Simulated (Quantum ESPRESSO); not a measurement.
Crystal: CuO.

```
Cu O
1.0
     2.83633    0.00000    0.00000
    -1.41816    2.45633    0.00000
     0.00000    0.00000    2.76811
Cu O
1 1
Cartesian
  0.0000 0.0000 0.0000
  1.4182 0.8188 1.3841
```

Measurements of this composition are mostly on another form, of space group No. 15.

Base run:

```yaml
Program: Quantum ESPRESSO 7.5
Functional: LDA
Potentials_or_basis: SSSP 1.3 efficiency PBE
Cutoff: 748 eV
Density_cutoff: 5987 eV
k_mesh: 11 × 11 × 10
Occupations: fermi-dirac, width 0.05 eV
Spin: no spin polarisation
Hubbard_terms: Cu d U = 1 eV
```

Its results: band gap on the k mesh none (metal or under the smearing width); pressure -15.8 GPa.

Question: The run is repeated on the same cell with these changes: hubbard terms from Cu d U = 1 eV to none. What comes out?

Answer: Band gap on the k mesh none (metal or under the smearing width); pressure -16.5 GPa.

Caveats: the potentials were made for another functional, which shifts forces and pressure; an odd number of electrons without spin polarisation forces a metal; a magnetic or distorted state may lie lower; the run has no spin polarisation; U without spin polarisation on a metal has little footing (some runs); semilocal functionals often make such compounds metallic where correlation or magnetic order opens a gap, which also shifts bond lengths (some runs).

Not every run made on this cell is shown here.

Time and hardware: of two timed runs behind this (inputs of 2 atoms), the shorter took 49 s of wall time and the longer 62 s, on one thread of Intel Xeon Platinum 8259CL (Skylake/Cascade Lake). The hosts were shared with other jobs, which can slow a run.
